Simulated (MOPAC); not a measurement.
## AlGaP₂: one setting at a time in MOPAC

Simulated with MOPAC 23.2.5. This is a test of settings. The cell was built from a prototype and was relaxed with r2SCAN in plane waves (unnamed code). It may be hypothetical. All runs are without spin polarisation.

The symmetry is P-4m2 (No. 115, tetragonal); a = 3.868 Å, c = 5.459 Å in the conventional setting, 20.42 Å³ an atom. Al is surrounded by 4 P at 2.37 Å; P is surrounded by 2 Al at 2.37 Å and 2 Ga at 2.37 Å; Ga is surrounded by 4 P at 2.37 Å.

The base run uses PM7 on a cluster of 72 atoms.

```
PM7 1SCF GRADIENTS AUX(PRECISION=6) THREADS=1
crystal as a cluster of 3x3x2 conventional cells

Al 0.000000 1 0.000000 1 0.000000 1
P 0.000000 1 1.933946 1 1.363654 1
Ga 1.933946 1 1.933946 1 2.729341 1
P 1.933946 1 0.000000 1 4.095027 1
Al 0.000000 1 0.000000 1 5.458681 1
P 0.000000 1 1.933946 1 6.822335 1
Ga 1.933946 1 1.933946 1 8.188022 1
P 1.933946 1 0.000000 1 9.553709 1
Al 0.000000 1 3.867892 1 0.000000 1
P 0.000000 1 5.801838 1 1.363654 1
Ga 1.933946 1 5.801838 1 2.729341 1
P 1.933946 1 3.867892 1 4.095027 1
Al 0.000000 1 3.867892 1 5.458681 1
P 0.000000 1 5.801838 1 6.822335 1
Ga 1.933946 1 5.801838 1 8.188022 1
P 1.933946 1 3.867892 1 9.553709 1
Al 0.000000 1 7.735784 1 0.000000 1
P 0.000000 1 9.669730 1 1.363654 1
Ga 1.933946 1 9.669730 1 2.729341 1
P 1.933946 1 7.735784 1 4.095027 1
Al 0.000000 1 7.735784 1 5.458681 1
P 0.000000 1 9.669730 1 6.822335 1
Ga 1.933946 1 9.669730 1 8.188022 1
[... 35 lines left out ...]
Ga 9.669730 1 5.801838 1 2.729341 1
P 9.669730 1 3.867892 1 4.095027 1
Al 7.735784 1 3.867892 1 5.458681 1
P 7.735784 1 5.801838 1 6.822335 1
Ga 9.669730 1 5.801838 1 8.188022 1
P 9.669730 1 3.867892 1 9.553709 1
Al 7.735784 1 7.735784 1 0.000000 1
P 7.735784 1 9.669730 1 1.363654 1
Ga 9.669730 1 9.669730 1 2.729341 1
P 9.669730 1 7.735784 1 4.095027 1
Al 7.735784 1 7.735784 1 5.458681 1
P 7.735784 1 9.669730 1 6.822335 1
Ga 9.669730 1 9.669730 1 8.188022 1
P 9.669730 1 7.735784 1 9.553709 1
Tv 11.603676 1 0.000000 1 0.000000 1
Tv 0.000000 1 11.603676 1 0.000000 1
Tv 0.000000 1 0.000000 1 10.917363 1
```

Command: `mopac run.mop`. It took 11 s on 1 thread of Arm Neoverse V1 (shared host), peak memory 0.09 GiB.

It converged with a gap of 6.87 eV. MOPAC's gap is a Hartree-Fock orbital gap, usually far wider than a measured one, and its energy is the heat of formation.

Each further run moved one setting: method (Hamiltonian); CUTOFP (reach of the lattice sums in Å); cluster (size of the cluster in conventional cells). Changes are from the base run, which isn't itself converged in every setting; energies of another Hamiltonian, functional, basis or charge aren't compared.

| setting | how it ended | gap change (eV) | energy change (meV/atom) | time (s) |
| --- | --- | --- | --- | --- |
| method = PM6-D3H4 | converged | 0.10 | – | 13 |
| CUTOFP = 40 | converged | 0.00 | -0.8 | 14 |
| method = AM1 | converged | -3.08 | – | 4.6 |
| CUTOFP = 10 | converged | -0.05 | 13.5 | 4.1 |
| method = PM8 (poor on purpose) | refused | – | – | 0.05 |
| cluster = 1x1x1 (poor on purpose) | refused | – | – | 0.05 |

CUTOFP = 40 changes nothing that matters here. With method = PM8 nothing was computed: the Hamiltonian has no parameters for an element here. With cluster = 1x1x1 nothing was computed: the program stopped at its input check.

The end of the log, shortened, for method = PM8:

```
 DATA ARE NOT AVAILABLE FOR ELEMENT NO. 13
 DATA ARE NOT AVAILABLE FOR ELEMENT NO. 15
 DATA ARE NOT AVAILABLE FOR ELEMENT NO. 31
          SOME ELEMENTS HAVE BEEN SPECIFIED FOR WHICH
          NO PARAMETERS ARE AVAILABLE.  CALCULATION STOPPED.
          Parameters for some elements are missing
           Empirical Formula: Al18 P36 Ga18  =    72 atoms
 *     Error and normal termination messages reported in this calculation     *
 * Parameters for some elements are missing                                   *
 * JOB ENDED NORMALLY                                                         *
 TOTAL JOB TIME:             0.00 SECONDS
 == MOPAC DONE ==
```
